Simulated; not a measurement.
Level of theory: DFT PBE, scalar-relativistic, plane waves, PAW. All cells share a 420 eV cutoff and Γ-centred k meshes spaced at most about 0.3 Å⁻¹ (about 0.25 or finer for metals, 2π included). No spin polarisation.

Each guess is relaxed in cell and atoms at zero pressure, on a coarse mesh first where it starts far from rest and then on a converged one. The steps can't lower the symmetry of the start, but it can rise. Energies are static (0 K, no zero-point motion).

Two unrelaxed guesses for Mg3SeS2:

A.

```cif
data_structure
_symmetry_space_group_name_H-M 'P6/mmm'
_symmetry_Int_Tables_number 191
_cell_length_a 6.2890
_cell_length_b 6.2890
_cell_length_c 4.2262
_cell_angle_alpha 90.000
_cell_angle_beta 90.000
_cell_angle_gamma 120.000
_cell_volume 144.76
loop_
_atom_site_label
_atom_site_type_symbol
_atom_site_symmetry_multiplicity
_atom_site_Wyckoff_symbol
_atom_site_fract_x
_atom_site_fract_y
_atom_site_fract_z
_atom_site_occupancy
Mg1 Mg 3 f 0.50000 0.00000 0.00000 1
Se1 Se 1 b 0.00000 0.00000 0.50000 1
S1 S 2 c 0.33333 0.66667 0.00000 1
```

B.

```cif
data_structure
_symmetry_space_group_name_H-M 'Fmmm'
_symmetry_Int_Tables_number 69
_cell_length_a 6.6745
_cell_length_b 7.0898
_cell_length_c 12.1691
_cell_angle_alpha 90.000
_cell_angle_beta 90.000
_cell_angle_gamma 90.000
_cell_volume 575.85
loop_
_atom_site_label
_atom_site_type_symbol
_atom_site_symmetry_multiplicity
_atom_site_Wyckoff_symbol
_atom_site_fract_x
_atom_site_fract_y
_atom_site_fract_z
_atom_site_occupancy
Mg1 Mg 8 i 0.00000 0.00000 0.19878 1
Mg2 Mg 4 b 0.50000 0.00000 0.00000 1
Se1 Se 4 a 0.00000 0.00000 0.00000 1
S1 S 8 h 0.50000 0.77211 0.00000 1
```

Task: Which guess leads to the lower structure, and by how much?

Result: A ends lower, by 210 meV/atom. A: P6/mmm at 24.1 Å³/atom → P6/mmm at 35.1 Å³/atom; B: Fmmm at 24.0 Å³/atom → Fmmm at 28.5 Å³/atom. Counting S or Se atoms around Mg (for each partner element, those within 1.25 times its shortest distance or 1.15 times the sum of covalent radii, where it is the nearest in units of that sum or under 1.3; a slash parts the counts of unlike sites), the end of A has Mg 2 and the end of B has Mg 1/4. End of A. Conventional cell: a = 7.855 Å, c = 3.938 Å. Mg is surrounded by 2 S at 2.27 Å, 6 Mg at 3.93–3.94 Å and 4 Se at 4.39 Å; around Se lie 2 Se at 3.94 Å and 12 Mg at 4.39 Å (long against the sum of covalent radii); S has 3 Mg at 2.27 Å. End of B. Conventional cell: a = 5.463 Å, b = 9.831 Å, c = 12.749 Å. Mg on a site of symmetry mm2 is surrounded by 1 Se at 2.65 Å and 2 Mg at 2.94 Å; around Se lie 2 S at 2.48 Å and 4 Mg at 2.65–2.73 Å; S is surrounded by 1 Mg at 2.43 Å, 1 Se at 2.48 Å and 2 S at 2.73 Å; 1 more site not described.

Ends held by symmetry can be saddle points. Neither end is the lowest form computed: that has Se and S ordered on rock salt sites, space group P-3m1 (No. 164) and lies 1.12 eV/atom below the better end. No dispersion correction is applied, so the spacing and binding between layers, chains or molecules are poorly described (P6/mmm), and this can change margins and order among such cells. Se stands nearly free of neighbours here, and without spin polarisation the energy of such atoms comes out too high. Some structure types and database cells were kept out of the candidates from the start, so a known form may be missing.
